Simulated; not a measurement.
Level of theory: DFT PBE, scalar-relativistic, plane waves, PAW. All cells share a 420 eV cutoff and Γ-centred k meshes spaced about 0.3 Å⁻¹ or finer (0.25 for metals, 2π included). Collinear spin where magnetic atoms keep a moment. Each cell is relaxed within its symmetry, first on a coarse mesh.

The elements of InNiSnSe can be put on the sites of a database cell of SnTePbSe (P4/mmm (No. 123)) in more than one way. Two unrelaxed cells with guessed sizes:

First order: In on the Sn sites, Se on the Te sites, Sn on the Pb sites and Ni on the Se sites.

Space group P4/mmm (No. 123). a = 4.086 Å, b = 4.086 Å, c = 5.765 Å, α = 90.00°, β = 90.00°, γ = 90.00°
| atom | site | symmetry | x | y | z |
| --- | --- | --- | --- | --- | --- |
| In | 1d | 4/mmm | 0.5000 | 0.5000 | 0.5000 |
| Ni | 1b | 4/mmm | 0.0000 | 0.0000 | 0.5000 |
| Sn | 1a | 4/mmm | 0.0000 | 0.0000 | 0.0000 |
| Se | 1c | 4/mmm | 0.5000 | 0.5000 | 0.0000 |

Second order: Sn on the Sn sites, Se on the Te sites, In on the Pb sites and Ni on the Se sites.

Space group P4/mmm (No. 123). a = 4.086 Å, b = 4.086 Å, c = 5.765 Å, α = 90.00°, β = 90.00°, γ = 90.00°
```tsv
atom	site	symmetry	x	y	z
In	1a	4/mmm	0.0000	0.0000	0.0000
Ni	1b	4/mmm	0.0000	0.0000	0.5000
Sn	1d	4/mmm	0.5000	0.5000	0.5000
Se	1c	4/mmm	0.5000	0.5000	0.0000
```

Question: Which order of the elements ends lower, and by how much?

Answer: The second ends lower, by 49 meV/atom. Both keep their space group. The first ends at 22.5 Å³/atom with a = 4.027 Å, c = 5.559 Å, no gap on its mesh and no moments. In has 2 Se at 2.78 Å and 4 Ni at 2.85 Å; Ni has 2 Sn at 2.78 Å and 4 In at 2.85 Å; Sn has 2 Ni at 2.78 Å and 4 Se at 2.85 Å; Se has 2 In at 2.78 Å and 4 Sn at 2.85 Å. The second ends at 22.2 Å³/atom with a = 3.906 Å, c = 5.826 Å, no gap on its mesh and no moments. In is surrounded by 4 Se at 2.76 Å and 2 Ni at 2.91 Å; Ni is surrounded by 4 Sn at 2.76 Å and 2 In at 2.91 Å; Sn is surrounded by 4 Ni at 2.76 Å and 2 Se at 2.91 Å; around Se lie 4 In at 2.76 Å and 2 Sn at 2.91 Å.

In P4/mmm at 22.2 Å³/atom an odd number of electrons in the primitive cell allows no gap without spin; a larger cell or a magnetic state could open one. No Hubbard U is applied to the 3d shell of Ni. Trial moments fell under 0.15 μB along the way in P4/mmm; another start might hold them. Both are trial structures, held by their symmetry.

Cost: 4 of the runs behind this (PBE cell relaxation; inputs of 4 atoms) needed 74 s to 11 min of wall time each, on one thread of Intel Xeon at 2.5 GHz (Skylake/Cascade Lake). Launch command: `dft run input.yaml --threads 1 --pin off --max-ram 2560MiB --backend cpu --events-out ev --progress --plain --runs-dir out`. The hosts were shared, so the times are rough. The program was a development build.
